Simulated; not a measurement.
# YbPb (CuAu type): zero-pressure volume and bulk modulus with RPBE

The task here is to estimate one member of a computed series from the others.

Method: DFT RPBE, scalar-relativistic, plane waves, PAW.

1 further run of the same task is left out (set aside as unsound or not needed).

### Starting point

Symmetry: P4/mmm, No. 123, tetragonal system. Conventional cell: a = 3.548 Å, b = 3.548 Å, c = 4.563 Å, α = 90.00°, β = 90.00°, γ = 90.00°. Yb (site symmetry 4/mmm) has 8 Pb at 3.39 Å and 4 Yb at 3.55 Å as nearest neighbours. Pb (site symmetry 4/mmm) is surrounded by 8 Yb at 3.39 Å and 4 Pb at 3.55 Å.

Structure file:

```
CELL_PARAMETERS angstrom
3.54794 0.00000 0.00000
0.00000 3.54794 0.00000
0.00000 0.00000 4.56327
ATOMIC_POSITIONS crystal
Yb 0.00000 0.00000 0.00000
Pb 0.50000 0.50000 0.50000
```

An earlier run on this cell at PBE gave 0.77 GPa at 28.721 Å³/atom (8×8×6 mesh), no gap.

Set-up of the first run:

File input.yaml:

```yaml
crystal:
  lattice:
    - [3.5479387228, 0.0, 0.0]
    - [0.0, 3.5479387228, 0.0]
    - [0.0, 0.0, 4.5632663618]
  atoms:
    - { symbol: Yb, position: [0.0, 0.0, 0.0] }
    - { symbol: Pb, position: [0.5, 0.5, 0.5] }
basis:
  ecutwfc: 420
  ecutrho_ratio: 4
kpoints:
  mp_grid: { grid: [8, 8, 6] }
hamiltonian:
  xc: rpbe
scf:
  occupations: { method: gaussian, width: 0.05 }
output:
  forces: true
  stress: true
  eigenvalues: true
relax:
  f_tol: 0.02
  max_steps: 40
  cell: { stress_tol: 0.2, fix: [volume] }
```

Run with:

```console
$ dft run input.yaml --threads 4 --pin off --max-ram 6144MiB --backend cpu --events-out ev --progress --plain --runs-dir out
```

Among the steps run: At the given cell; Stepping to 29.236 Å³/atom; Stepping to 30.793 Å³/atom; Stepping to 30.780 Å³/atom; Volume × 0.98 of the new zero; Volume × 1.02 of the new zero; Volume × 0.96 of the new zero; Volume × 1.04 of the new zero.

One of the session's tables, all rows but one given; the rest of the session is left out.

It belongs to the step «Energy and pressure against volume». 

```
volume (Å³/atom)  energy (meV/atom)  pressure (GPa)
          29.549               5.64            1.51
          30.164                  ?               ?
          30.780               0.00            0.00
          31.395               1.23           -0.63
          32.011               4.75           -1.19
```

Estimate the missing values for volume (Å³/atom) = 30.164.

Worked estimate for «energy (meV/atom)». A straight line through the neighbours (29.549, 5.64) and (30.780, 0.00) gives 5.64 + (0.00 − 5.64) × (30.164 − 29.549) / (30.780 − 29.549) = 2.82; a parabola fitted to 3 rows on both sides gives 1.47.

The run gave: energy (meV/atom): 1.37; pressure (GPa): 0.71. In «energy (meV/atom)» the line misses by +1.45 and the parabola by +0.10.

Wall time of the runs with 2 atoms in the input, where recorded: RPBE fixed-volume relaxation (8 runs), 2.1 to 4.1 s each; PBE fixed-volume relaxation, 3.8 s. They ran on 4 threads of Intel Xeon Platinum 8488C (Sapphire Rapids). The times give a sense of scale, and aren't a controlled comparison. The hosts were shared, so the times are rough. The program was a development build.
